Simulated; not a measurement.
# CsBr: a relaxation

Program: an electronic-structure code. Level of theory: DFT LDA, scalar-relativistic, plane waves, PAW. These are calculated values, not measurements.

## 1. The starting structure

Symmetry: Pm-3m, No. 221, cubic system. Conventional cell: a = 4.286 Å, b = 4.286 Å, c = 4.286 Å, α = 90.00°, β = 90.00°, γ = 90.00°. Cs (site symmetry m-3m) is surrounded by 8 Br at 3.71 Å. Around Br (site symmetry m-3m) lie 8 Cs at 3.71 Å.

Coordinates:

```
CELL_PARAMETERS angstrom
4.28600 0.00000 0.00000
0.00000 4.28600 0.00000
0.00000 0.00000 4.28600
ATOMIC_POSITIONS crystal
Cs 0.00000 0.00000 0.00000
Br 0.50000 0.50000 0.50000
```

The structure comes from the Crystallography Open Database.

(A quick probe on a coarse mesh, which set the mesh and smearing, is not shown.)

## 3. The relaxation

Contents of input.yaml:

```yaml
crystal:
  lattice:
    - [4.286, 0.0, 0.0]
    - [0.0, 4.286, 0.0]
    - [0.0, 0.0, 4.286]
  atoms:
    - { symbol: Cs, position: [0.0, 0.0, 0.0] }
    - { symbol: Br, position: [0.5, 0.5, 0.5] }
basis:
  ecutwfc: 420
kpoints:
  mp_grid: { grid: [6, 6, 6] }
hamiltonian:
  xc: lda
scf:
  occupations: { method: gaussian, width: 0.02 }
output:
  forces: true
  stress: true
  eigenvalues: true
relax:
  adjacent_minimum: "off"
  f_tol: 0.005
  max_steps: 80
  cell: { stress_tol: 0.05 }
```

**Question.** How long does this run take on 1 thread of an Arm CPU, shared host, and how much memory does it need?

About 8.8 s, with a peak of 0.31 GiB.
